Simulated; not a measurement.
Two free-standing sheets computed with a PAW code: GaN (honeycomb monolayer, relaxed with r2SCAN, a = 3.181 Å); GeF₂ (2H monolayer, relaxed with r2SCAN, a = 3.332 Å). Levels count from the vacuum; they are Kohn-Sham or hybrid levels of free sheets, without interface dipoles, strain from stacking or quasiparticle shifts. No magnetic order and no zero-point or thermal terms; whether a cell exists isn't addressed.

```csv
level,GaN valence top (eV),GaN conduction bottom (eV),GeF2 valence top (eV),GeF2 conduction bottom (eV)
PBE,-5.28,-2.96,-7.73,-4.89
r2SCAN,-5.52,-2.77,-8.00,-4.92
HSE06,-5.99,-2.43,-8.60,-4.76
HSE06+SOC,-5.99,-2.43,-8.58,-4.76
PBE0,-6.38,-2.09,-9.00,-4.41
```

Problem. Work out the band offsets of the pair with HSE06+SOC.

Solution. Valence offset: -5.99 − (-8.58) = 2.59 eV, with GaN on top. Conduction offset: |-2.43 − (-4.76)| = 2.33 eV, with GeF₂ lower.

Problem. Which type of alignment is that, and where do carriers collect?

Solution. Type II: holes collect in GaN and electrons in GeF₂, across an interlayer gap of -4.76 − (-5.99) = 1.23 eV. All levels in the table give this type.

Problem. What is the lattice mismatch?

Solution. (3.332 − 3.181)/3.181 = +4.7 %, so a stack forms a moiré pattern or strains both layers.

Problem. Do the edges of GaN straddle the water redox levels at pH 0, −4.44 and −5.67 eV?

Solution. The conduction bottom, -2.43 eV, lies 2.01 eV above H⁺/H₂, and the valence top, -5.99 eV, 0.32 eV below O₂/H₂O: yes, before overpotentials and solvation.

Only the levels marked +SOC include spin-orbit coupling.

The meshes of the hybrids are coarse, so their gaps aren't converged to the digits shown.

Cost: 14 timed runs behind this (inputs of 2 to 3 atoms) needed 4.2 to 71 s of wall time each (median 12 s), on 2 threads of AMD EPYC 7R13 (Zen 3), plus one NVIDIA H100 GPU for 10 of the runs. For example: PBE band structure (2 runs), 4.2 to 5.6 s each on 2 threads; PBE relaxation (2 runs), 6.6 to 58 s each on one NVIDIA H100 GPU, with 2 threads. Each time covers all that its run computed. The hosts were shared, so the times are rough. The program was a development build.
